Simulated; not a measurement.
# Ac (fcc): the equilibrium volume

Aim: the volume at which the pressure of Ac (fcc) vanishes. The run doesn't test whether this is the element's stable form.

Method: DFT PBE, scalar-relativistic, plane waves, PAW.

**1. Starting point**

The structure is cubic, space group Fm-3m (No. 225). Conventional cell: a = 5.590 Å, b = 5.590 Å, c = 5.590 Å, α = 90.00°, β = 90.00°, γ = 90.00°. Ac (site symmetry m-3m) is surrounded by 12 Ac at 3.95 Å.

As a file:

```
CELL_PARAMETERS angstrom
0.00000 2.79503 2.79503
2.79503 0.00000 2.79503
2.79503 2.79503 0.00000
ATOMIC_POSITIONS crystal
Ac 0.00000 0.00000 0.00000
```

**2. The first run**

File input.yaml:

```yaml
crystal:
  lattice:
    - [0.0, 2.7950261725, 2.7950261725]
    - [2.7950261725, 0.0, 2.7950261725]
    - [2.7950261725, 2.7950261725, 0.0]
  atoms:
    - { symbol: Ac, position: [0.0, 0.0, 0.0] }
basis:
  ecutwfc: 600
  ecutrho_ratio: 5
kpoints:
  mp_grid: { grid: [12, 12, 12] }
hamiltonian:
  xc: pbe
scf:
  occupations: { method: gaussian, width: 0.05 }
output:
  forces: true
  stress: true
  eigenvalues: true
```

Launch:

```
dft run input.yaml --threads 8 --pin off --max-ram 15360MiB --backend cpu --events-out ev --progress --plain --runs-dir out
```

What it wrote, shortened:

```text
Warning: RAYON_NUM_THREADS=8 ignored (pool sized by the plan → 8); use --threads N
[...]
Pseudopotentials: kind: paw
Pseudopotential: Ac, paw, valence charge 21, recommended cutoff 590 eV (normal), Ac.paw
Functional definition: PBE
[...]
Crystal: 1 atoms, lattice volume = 43.670 Å³
Basis set: ecut = 600 eV, 1459 PW (Γ), exchange–correlation on 72×72×72 points (8 copies of the dense FFT grid, shifted against one another)
Bands: 15, of which v1, the nominal top of the filled ones, is band 11 counted from 1 (10 counted from 0)
Symmetry: 48 space group operations
Space group: Fm-3m (ITA 225), of the structure as read, at distance tolerance 3.5e-5 Å
k-points: 72 of 1728
[...]
SCF iter   1: F=—  HF=-16034.597751 eV  |F-HF|=—  |Δ(HF+E_count)|=         —  Δρ=8.77e-3  dr2=5.32e-2  ethr=3.10e-3  ⟨swp⟩=8.4  Hψ=7500  notcnv=0
[...]
SCF iter   6: F=-16034.578150 eV  HF=-16034.578150 eV  |F-HF|=3.84e-10  |Δ(HF+E_count)|=   1.14e-7  Δρ=7.01e-6  dr2=2.68e-8  ethr=4.76e-10  ⟨swp⟩=9.8  Hψ=6430  notcnv=0
[...]
SCF converged after 6 iterations
Free energy (F): -16034.578150 eV
[...]
E sigma→0 (E₀):  -16034.576586 eV
Entropy (-TS):   -0.003130 eV (-3.130 meV/atom)
Fermi energy:    13.059945 eV
[...]
--- Forces (eV/Å), atoms counted from 1 ---
  atom   1  Ac    -0.00000000     0.00000000     0.00000000
[...]
--- Stress (GPa, compression-positive) ---
        0.941427      -0.000000      -0.000000
        0.000000       0.941427       0.000000
        0.000000      -0.000000       0.941427
  P = ⅓ Tr σ = 0.9414 GPa (9.414 kbar)
--- Band table (eV; the first three rows and the last of 72) ---
  k-point 0: bands = ["-61.6060", "-61.6060", "-61.6019", "-61.6019", "-61.6019", "-22.4283", "-1.5016", "-1.5016", "-1.5016", "8.8588", "14.6498", "14.6498", "14.6498", "15.6930", "17.1256"]
[...]
```

It took 0.62 s on 8 threads of Intel Xeon Platinum 8488C (Sapphire Rapids), shared host; peak memory 0.56 GiB.

Read off: volume 43.670 Å³/atom, pressure 0.94 GPa, metallic.

**3. Stepping to 45.569 Å³/atom**

Changes to input.yaml since step 2:

```diff
@@ -2,5 +2,5 @@
   lattice:
-    - [0.0, 2.7950261725, 2.7950261725]
-    - [2.7950261725, 0.0, 2.7950261725]
-    - [2.7950261725, 2.7950261725, 0.0]
+    - [0.0, 2.8349526013, 2.8349526013]
+    - [2.8349526013, 0.0, 2.8349526013]
+    - [2.8349526013, 2.8349526013, 0.0]
   atoms:
```

Launch:

```
dft run input.yaml --threads 8 --pin off --max-ram 15360MiB --backend cpu --events-out ev --progress --plain --runs-dir out
```

What it wrote, shortened:

```text
Warning: RAYON_NUM_THREADS=8 ignored (pool sized by the plan → 8); use --threads N
[...]
[... 3 set-up lines as earlier in the session ...]
[...]
Crystal: 1 atoms, lattice volume = 45.569 Å³
Basis set: ecut = 600 eV, 1471 PW (Γ), exchange–correlation on 72×72×72 points (8 copies of the dense FFT grid, shifted against one another)
Bands: 15, of which v1, the nominal top of the filled ones, is band 11 counted from 1 (10 counted from 0)
[... 1 set-up line as earlier in the session ...]
Space group: Fm-3m (ITA 225), of the structure as read, at distance tolerance 3.6e-5 Å
k-points: 72 of 1728
[...]
SCF iter   1: F=—  HF=-16034.599841 eV  |F-HF|=—  |Δ(HF+E_count)|=         —  Δρ=8.13e-3  dr2=4.98e-2  ethr=3.10e-3  ⟨swp⟩=8.4  Hψ=7536  notcnv=0
[...]
SCF iter   6: F=-16034.583039 eV  HF=-16034.583039 eV  |F-HF|=3.31e-9  |Δ(HF+E_count)|=   3.23e-8  Δρ=5.15e-6  dr2=1.05e-8  ethr=4.76e-10  ⟨swp⟩=9.8  Hψ=6545  notcnv=0
[...]
SCF converged after 6 iterations
Free energy (F): -16034.583039 eV
[...]
E sigma→0 (E₀):  -16034.581185 eV
Entropy (-TS):   -0.003709 eV (-3.709 meV/atom)
Fermi energy:    12.440869 eV
[...]
--- Forces (eV/Å), atoms counted from 1 ---
  atom   1  Ac    -0.00000000     0.00000000     0.00000000
[...]
--- Stress (GPa, compression-positive) ---
       -0.078801      -0.000000       0.000000
       -0.000000      -0.078801       0.000000
        0.000000      -0.000000      -0.078801
  P = ⅓ Tr σ = -0.0788 GPa (-0.788 kbar)
--- Band table (eV; the first three rows and the last of 72) ---
  k-point 0: bands = ["-62.3173", "-62.3173", "-62.3135", "-62.3135", "-62.3135", "-23.1094", "-2.2454", "-2.2454", "-2.2454", "8.2847", "14.0035", "14.0035", "14.0035", "15.1244", "16.4871"]
[...]
```

Run time: 0.67 s. Hardware: 8 threads of Intel Xeon Platinum 8488C (Sapphire Rapids), shared host; peak memory 0.56 GiB.

This gives: volume 45.569 Å³/atom, pressure -0.08 GPa, no gap.

**4. Volume 45.405 Å³/atom**

Changes to input.yaml since step 3:

```diff
@@ -2,5 +2,5 @@
   lattice:
-    - [0.0, 2.8349526013, 2.8349526013]
-    - [2.8349526013, 0.0, 2.8349526013]
-    - [2.8349526013, 2.8349526013, 0.0]
+    - [0.0, 2.8315591799, 2.8315591799]
+    - [2.8315591799, 0.0, 2.8315591799]
+    - [2.8315591799, 2.8315591799, 0.0]
   atoms:
```

Launch:

```
dft run input.yaml --threads 8 --pin off --max-ram 15360MiB --backend cpu --events-out ev --progress --plain --runs-dir out
```

What it wrote, shortened:

```text
Warning: RAYON_NUM_THREADS=8 ignored (pool sized by the plan → 8); use --threads N
[...]
[... 3 set-up lines as earlier in the session ...]
[...]
Crystal: 1 atoms, lattice volume = 45.405 Å³
Basis set: ecut = 600 eV, 1459 PW (Γ), exchange–correlation on 72×72×72 points (8 copies of the dense FFT grid, shifted against one another)
Bands: 15, of which v1, the nominal top of the filled ones, is band 11 counted from 1 (10 counted from 0)
[... 2 set-up lines as earlier in the session ...]
k-points: 72 of 1728
[...]
SCF iter   1: F=—  HF=-16034.600114 eV  |F-HF|=—  |Δ(HF+E_count)|=         —  Δρ=8.18e-3  dr2=5.00e-2  ethr=3.10e-3  ⟨swp⟩=8.4  Hψ=7534  notcnv=0
[...]
SCF iter   6: F=-16034.583079 eV  HF=-16034.583079 eV  |F-HF|=3.23e-9  |Δ(HF+E_count)|=   3.52e-8  Δρ=5.26e-6  dr2=1.13e-8  ethr=4.76e-10  ⟨swp⟩=9.8  Hψ=6565  notcnv=0
[...]
SCF converged after 6 iterations
Free energy (F): -16034.583079 eV
[...]
E sigma→0 (E₀):  -16034.581232 eV
Entropy (-TS):   -0.003694 eV (-3.694 meV/atom)
Fermi energy:    12.491708 eV
[...]
--- Forces (eV/Å), atoms counted from 1 ---
  atom   1  Ac    -0.00000000     0.00000000    -0.00000000
[...]
--- Stress (GPa, compression-positive) ---
        0.001667       0.000000       0.000000
        0.000000       0.001667      -0.000000
        0.000000      -0.000000       0.001667
  P = ⅓ Tr σ = 0.0017 GPa (0.017 kbar)
--- Band table (eV; the first three rows and the last of 72) ---
  k-point 0: bands = ["-62.2581", "-62.2581", "-62.2542", "-62.2542", "-62.2542", "-23.0525", "-2.1836", "-2.1836", "-2.1836", "8.3320", "14.0572", "14.0572", "14.0572", "15.1718", "16.5403"]
[...]
```

Run time: 0.63 s. Hardware: 8 threads of Intel Xeon Platinum 8488C (Sapphire Rapids), shared host; peak memory 0.56 GiB.

Read off: volume 45.405 Å³/atom, pressure 0.00 GPa, no gap.

**5. The way to zero pressure**

```csv
step,level,mesh,relaxed,volume (Å³/atom),pressure (GPa)
2,PBE,12×12×12,nothing,43.670,0.94
3,PBE,12×12×12,nothing,45.569,-0.08
4,PBE,12×12×12,nothing,45.405,0.00
```

The cell before and after:

| cell as typed | before | after | change |
| --- | --- | --- | --- |
| a (Å) | 3.953 | 4.004 | +1.3 % |
| b (Å) | 3.953 | 4.004 | +1.3 % |
| c (Å) | 3.953 | 4.004 | +1.3 % |
| volume (Å³/atom) | 43.670 | 45.405 | +4.0 % |
| shortest distance (Å) | 3.953 | 4.004 | +1.3 % |
| space group | Fm-3m | Fm-3m | same |

**6. Outcome**

```
         quantity                                                                      value
           volume                                                             45.405 Å³/atom
         pressure                                                                   0.00 GPa
conventional cell  a = 5.663 Å, b = 5.663 Å, c = 5.663 Å, α = 90.00°, β = 90.00°, γ = 90.00°
  gap on the mesh                                                               none (metal)
```

What this shows: Over the 3 runs shown the cell moved from 43.67 to 45.41 Å³/atom, a change of +4.0 %, where the pressure is zero within 0.01 GPa. Spin–orbit coupling is left out, though the cell holds Ac; in elements this heavy it can shift levels and gaps by tenths of an eV.
